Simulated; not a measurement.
**Structure optimisation: calcium, beta-Sn type**

The calculation used an electronic-structure code, DFT, PBEsol, plane waves (420 eV) with PAW, scalar-relativistic. The PAW files were generated under PBE, with cores re-solved for the functional.

k-point mesh 10×10×7, Fermi-Dirac smearing 0.1 eV, no spin polarisation. Cell and atoms relax.

Starting structure:

```
Ca
1.0
    -3.47475    3.47475    1.89721
     3.47475   -3.47475    1.89721
     3.47475    3.47475   -1.89721
Ca
2
Direct
  0.00000 0.00000 0.00000
  0.75000 0.25000 0.50000
```

What cell does the relaxation end in?

I4_1/amd with a = 6.725 Å, c = 3.638 Å (c/a = 0.541); 41.13 Å³ per atom against 45.81 at the start (-10.2 %).

How much energy does the relaxation gain?

20.3 meV per atom.

Path of the relaxation (the plane waves are chosen anew near the end, which can shift the energy a little):

| step | E − E(final) (meV/atom) | V (Å³/atom) | P (GPa) | max force (eV/Å) |
| --- | --- | --- | --- | --- |
| 0 | 20.33 | 45.813 | -1.26 | 0.000 |
| 1 | 8.36 | 44.062 | -0.85 | 0.000 |
| 2 | 0.12 | 40.758 | 0.12 | 0.000 |
| 3 | -0.02 | 41.130 | -0.01 | 0.001 |
| 4 | 0.00 | 41.130 | -0.01 | 0.001 |

The k-point mesh keeps fewer symmetry operations than the starting structure has, so the cell can leave it.

The PBEsol relaxation behind this (2 atoms in its input) took 27 s of wall time on 2 threads of Arm Neoverse V1. The host was shared, so the time is rough. The program was a development build.
